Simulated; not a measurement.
System: Mn2O3, a cell derived from the structure in space group 167 by a strain and random displacements, 10 atoms in the cell.

The calculation used r²SCAN, plane waves, norm-conserving pseudopotentials (development build).

Cutoff 1306 eV; k-mesh 3×3×3 Γ-centred; Fermi–Dirac smearing of 0.15 eV; starting moments Mn1 -5, Mn2 -5, Mn3 5, Mn4 5 μB.

```xyz
10
Lattice="-2.5571 4.4627 -0.0368 -5.0942 0.0116 -0.0638 -2.4927 1.4863 4.6055" Properties=species:S:1:pos:R:3:forces:R:3 pbc="T T T" pressure_GPa=-8.83
Mn   -4.6683    1.3176    1.2936   -0.2357    1.7171    1.7661
Mn   -4.6087    4.3466    3.6901   -0.7370   -0.1251   -0.9814
Mn   -4.5925    1.4400    4.2074   -0.1374   -0.2028   -1.1732
Mn   -7.2103    2.9678    1.7017   -0.1367   -1.4445    0.7976
O    -8.0129    4.3990    2.6883    0.3208    0.2384   -0.0358
O    -3.6614    2.9754    0.4558    0.4853   -0.8523   -0.1584
O    -1.3303    1.5333    0.4899   -0.1787    0.7449    0.1441
O    -5.4686    2.7018    2.6423   -0.1945    0.0765   -0.0146
O    -3.1053    1.4140    2.7168    0.0424    0.1871   -0.3683
O    -6.5503    4.2912    0.3729    0.7711   -0.3389    0.0238
```

Forces are in eV/Å.

```yaml
Largest_force: 2.474 eV/Å on Mn1
Smearing_term_TS: 26.5 meV/atom
Net_moment: -0.16 μB
Valence_electrons: 96
Irreducible_k-points: 14
CPU_time: roughly 8 core-minutes on a shared host
```

The stress includes the program's correction for the finite plane-wave basis.

The k-mesh is coarse, so these values belong to this mesh and can lie far from the converged ones. One magnetic order was tried; another may lie lower. Potentials made with PBE were used with another functional.
